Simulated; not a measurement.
This run works on a generated trial structure, not on a known crystal.

Input and command of a plane-wave DFT calculation:

```yaml
crystal:
  lattice:
    - [4.4521974246, 0.0, 0.0]
    - [0.0, 4.4521974246, 0.0]
    - [0.0, 0.0, 12.5509673395]
  atoms:
    - { symbol: Zn, position: [0.5, 0.5, 0.2593230235] }
    - { symbol: Zn, position: [0.0, 0.0, 0.5] }
    - { symbol: Zn, position: [0.5, 0.5, 0.7406769765] }
    - { symbol: Cd, position: [0.0, 0.0, 0.0] }
    - { symbol: Te, position: [0.5, 0.0, 0.3797533052] }
    - { symbol: Te, position: [0.0, 0.5, 0.6202466948] }
    - { symbol: Te, position: [0.5, 0.0, 0.8600247768] }
    - { symbol: Te, position: [0.0, 0.5, 0.1399752232] }
basis:
  ecutwfc: 420
kpoints:
  mp_grid: { grid: [6, 6, 4] }
hamiltonian:
  xc: pbe
scf:
  occupations: { method: gaussian, width: 0.02 }
output:
  forces: true
  stress: true
  eigenvalues: true
relax:
  adjacent_minimum: "off"
  f_tol: 0.01
  max_steps: 80
  cell: { stress_tol: 0.05 }
```

```bash
dft run input.yaml --threads 1 --pin off --max-ram 2560MiB --backend cpu --events-out ev --progress --plain --runs-dir out
```

Processor: Intel(R) Xeon(R) Platinum 8259CL CPU @ 2.50GHz (Skylake/Cascade Lake), 1 thread, on a host shared with other jobs.

Question: How long does it run, and how much memory does it take?

Answer: About 2.9 min, peak memory 0.77 GiB. It solves 72 bands at 30 k points (after reduction by symmetry) with about 4939 plane waves (on the last cell), in 21 SCF iterations over 3 ionic steps.
